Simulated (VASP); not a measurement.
# PbSe: effective masses

PbSe, Fm-3m (no. 225), 2 atoms in the cell. PBE, effective masses by finite differences; PAW potentials Pb_d, Se (PBE set).

Step in k (1/Å): 0.005.

## Input

INCAR.step1:
```
ALGO = Normal
EDIFF = 1E-8
ENCUT = 750
GGA = PE
ISMEAR = 0
KPAR = 2
LASPH = T
LCHARG = F
LREAL = F
LWAVE = T
NBANDS = 17
NELM = 120
PREC = Accurate
SIGMA = 0.02
```

INCAR.step2, as INCAR.step1 but for:
```
+ ISTART = 1
+ LORBIT = 10
```

INCAR.step3, as INCAR.step2 but for:
```
- LWAVE = T
+ LWAVE = F
```

KPOINTS:
```
Automatic mesh
0
Gamma
  11 11 11
  0 0 0
```

KPOINTS_OPT.step1:
```
path GXWKGLUWLK,UX
16
line-mode
reciprocal
 0.0000000000  0.0000000000  0.0000000000  G
 0.5000000000  0.0000000000  0.5000000000  X

 0.5000000000  0.0000000000  0.5000000000  X
 0.5000000000  0.2500000000  0.7500000000  W

 0.5000000000  0.2500000000  0.7500000000  W
 0.3750000000  0.3750000000  0.7500000000  K

 0.3750000000  0.3750000000  0.7500000000  K
 0.0000000000  0.0000000000  0.0000000000  G

 0.0000000000  0.0000000000  0.0000000000  G
 0.5000000000  0.5000000000  0.5000000000  L

 0.5000000000  0.5000000000  0.5000000000  L
 0.6250000000  0.2500000000  0.6250000000  U

 0.6250000000  0.2500000000  0.6250000000  U
 0.5000000000  0.2500000000  0.7500000000  W

 0.5000000000  0.2500000000  0.7500000000  W
 0.5000000000  0.5000000000  0.5000000000  L

 0.5000000000  0.5000000000  0.5000000000  L
 0.3750000000  0.3750000000  0.7500000000  K

 0.6250000000  0.2500000000  0.6250000000  U
 0.5000000000  0.0000000000  0.5000000000  X
```

KPOINTS_OPT.step2:
```
band edges and their surroundings
46
Reciprocal
  0.5000000000   0.5000000000   0.5000000000 1
  0.5000000000   0.5146135273   0.5146135273 1
  0.5000000000   0.4853864727   0.4853864727 1
  0.5146135273   0.5000000000   0.5146135273 1
  0.4853864727   0.5000000000   0.4853864727 1
  0.5146135273   0.5146135273   0.5000000000 1
  0.4853864727   0.4853864727   0.5000000000 1
  0.5146135273   0.5146135273   0.5292270546 1
  0.4853864727   0.5146135273   0.5000000000 1
  0.5146135273   0.4853864727   0.5000000000 1
  0.4853864727   0.4853864727   0.4707729454 1
  0.5146135273   0.5292270546   0.5146135273 1
[... 25 lines left out ...]
  0.4853864727   0.4707729454   0.4853864727 1
  0.5292270546   0.5146135273   0.5146135273 1
  0.5000000000   0.4853864727   0.5146135273 1
  0.5000000000   0.5146135273   0.4853864727 1
  0.4707729454   0.4853864727   0.4853864727 1
  0.5103333242   0.5103333242   0.5206666485 1
  0.4896666758   0.4896666758   0.4793333515 1
  0.5168742478   0.5168742478   0.5168742478 1
  0.4831257522   0.4831257522   0.4831257522 1
```

KPOINTS_OPT.step3:
```
band edges and their surroundings
46
Reciprocal
  0.5000000000   0.5000000000   0.5000000000 1
  0.5000000000   0.5024355879   0.5024355879 1
  0.5000000000   0.4975644121   0.4975644121 1
  0.5024355879   0.5000000000   0.5024355879 1
  0.4975644121   0.5000000000   0.4975644121 1
  0.5024355879   0.5024355879   0.5000000000 1
  0.4975644121   0.4975644121   0.5000000000 1
  0.5024355879   0.5024355879   0.5048711758 1
  0.4975644121   0.5024355879   0.5000000000 1
  0.5024355879   0.4975644121   0.5000000000 1
  0.4975644121   0.4975644121   0.4951288242 1
  0.5024355879   0.5048711758   0.5024355879 1
[... 25 lines left out ...]
  0.4975644121   0.4951288242   0.4975644121 1
  0.5048711758   0.5024355879   0.5024355879 1
  0.5000000000   0.4975644121   0.5024355879 1
  0.5000000000   0.5024355879   0.4975644121 1
  0.4951288242   0.4975644121   0.4975644121 1
  0.5017222207   0.5017222207   0.5034444414 1
  0.4982777793   0.4982777793   0.4965555586 1
  0.5028123746   0.5028123746   0.5028123746 1
  0.4971876254   0.4971876254   0.4971876254 1
```

POSCAR:
```
PbSe
1.0
    0.0000000000      3.0606500000      3.0606500000
    3.0606500000      0.0000000000      3.0606500000
    3.0606500000      3.0606500000      0.0000000000
Pb Se
1 1
Direct
    0.0000000000      0.0000000000      0.0000000000
    0.5000000000      0.5000000000      0.5000000000
```

Commands (each step's output is kept before the next begins):
```
cat potpaw_PBE.64/Pb_d/POTCAR potpaw_PBE.64/Se/POTCAR > POTCAR
cp INCAR.step1 INCAR
cp KPOINTS_OPT.step1 KPOINTS_OPT
mpirun -np 2 vasp_std > vasp.out
cp INCAR.step2 INCAR
cp KPOINTS_OPT.step2 KPOINTS_OPT
mpirun -np 2 vasp_std > vasp.out
cp INCAR.step3 INCAR
cp KPOINTS_OPT.step3 KPOINTS_OPT
mpirun -np 2 vasp_std > vasp.out
```

## Result

- Electron density-of-states mass, one valley: 0.115
- Hole density-of-states mass, one valley: 0.105
- Gap between the edges (eV): 0.29

Hole masses (free-electron masses) by Cartesian direction:

| Band | From the edge (eV) | x | y | z | 110 | 111 |
|---|---|---|---|---|---|---|
| 10 | 0.000 | 0.104 | 0.104 | 0.104 | 0.112 | 0.120 |

Electron masses (free-electron masses) by Cartesian direction:

| Band | From the edge (eV) | x | y | z | 110 | 111 |
|---|---|---|---|---|---|---|
| 11 | 0.000 | 0.115 | 0.115 | 0.115 | 0.110 | 0.105 |

The valence top lies at (0.5, 0.5, 0.5) in units of the reciprocal lattice; its principal masses are 0.120, 0.098, 0.098.

The conduction bottom lies at (0.5, 0.5, 0.5) in units of the reciprocal lattice; its principal masses are 0.120, 0.120, 0.105.

Limits: very small steps in k measure the noise of the levels more than their curvature; spin-orbit coupling is left out, which changes bands, gaps and masses where heavy elements take part.

VASP 6.6.1 took 276 s on 2 cores (Intel Xeon Platinum 8375C @ 2.90GHz (Ice Lake)), a shared host.
